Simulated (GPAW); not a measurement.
**CuF2 in GPAW: the effect of Hubbard term**

Crystal: CuF2.

```xyz
3
Lattice="2.9367 0.0000 0.0000 -1.4683 2.5432 0.0000 0.0000 0.0000 4.7375" Properties=species:S:1:pos:R:3 pbc="T T T"
Cu    0.0000    0.0000    0.0000
F     0.0000    1.6955    1.1938
F     1.4683    0.8477    3.5436
```

The cell comes from a database or a generator and needn't be the stable form of this composition.

Alike in all runs:

```yaml
Program: GPAW 26.7.0
Task: density of states
Functional: LDA
Potentials_or_basis: the program's PAW data sets (release 1.2.1) made for this functional
Cutoff: 800 eV
Basis: pw
k_mesh: 10 × 10 × 6
Occupations: fermi-dirac, width 0.05 eV
Spin: no spin polarisation
Maxiter: 150
k_mesh_for_the_DOS: 15 × 15 × 9
Dos_width: 0.1 eV
```

```csv
Hubbard term,pressure (GPa),largest force (eV/Å)
Cu d U = 3 eV,-11.2,1.39
Cu d U = 4 eV,-11.3,1.40
Cu d U = 8 eV,?,?
```

What does the run with Hubbard term Cu d U = 8 eV give?

Pressure -11.8 GPa; largest force 1.37 eV/Å.

Caveats: with these Cu and Au data sets, volumes or pressures lay over 1.5 % or 2 GPa off other programs in two to four cells of ten; an odd number of electrons without spin polarisation forces a metal; a magnetic or distorted state may lie lower; the run has no spin polarisation; U without spin polarisation on a metal has little footing.

Time and hardware: 3 timed runs behind this (inputs of 3 atoms) took 1.8 min of wall time each, on one thread of Arm Neoverse V2. The hosts were shared with other jobs.
